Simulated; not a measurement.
Method: DFT PBE, scalar-relativistic, plane waves, PAW. Settings: cutoff 420 eV, Γ-centred meshes spaced at most about 0.3 Å⁻¹, and about 0.25 Å⁻¹ or finer for metals (2π included), Gaussian smearing. Spin is collinear in cells that carry moments; the others ran without spin or lost their moments.

All energies are static (0 K, no zero-point motion).

Question: Order these relaxed structures of VMoS₄ by energy, lowest first, with the energy over the lowest of them.
A.
(parallel moments up to 0.8 μB)
```xyz
6
Lattice="3.1834 0.0000 0.0000 -1.5917 2.7569 0.0000 0.0000 0.0000 13.9701" Properties=species:S:1:pos:R:3 pbc="T T T"
V     1.5917    0.9190    6.9851
Mo    0.0000    1.8380    0.0000
S     0.0000    1.8380    8.4722
S     1.5917    0.9190    1.5623
S     0.0000    1.8380    5.4979
S     1.5917    0.9190   12.4078
```

B.
(no moments)
```xyz
6
Lattice="3.1882 0.0000 0.0000 -1.5941 2.7610 0.0000 0.0000 0.0000 13.5799" Properties=species:S:1:pos:R:3 pbc="T T T"
V     0.0000    0.0000    0.0000
Mo    0.0000    0.0000    6.7900
S     1.5941    0.9203    5.2044
S     1.5941    0.9203   12.1150
S     0.0000    1.8407    1.4649
S     0.0000    1.8407    8.3756
```

Answer: A (0 meV/atom), B (148 meV/atom). Forms: A P-6m2; B P-3m1. Counting S atoms around Mo and V (those within 1.25 times the shortest such distance or 1.15 times the sum of covalent radii): A has V 6, Mo 6; B has V 6, Mo 6. Both come from invented guesses.

Weakly bound directions are ill-defined at this level, which has no dispersion term (P-6m2, P-3m1), and this can change margins and order among such cells. No Hubbard U is applied to the 3d shell of V. The magnetic state reached may not be the lowest. Cells relaxed within their symmetry can be saddle points. Some candidate types were left out of the draw beforehand, so a known form may be missing.
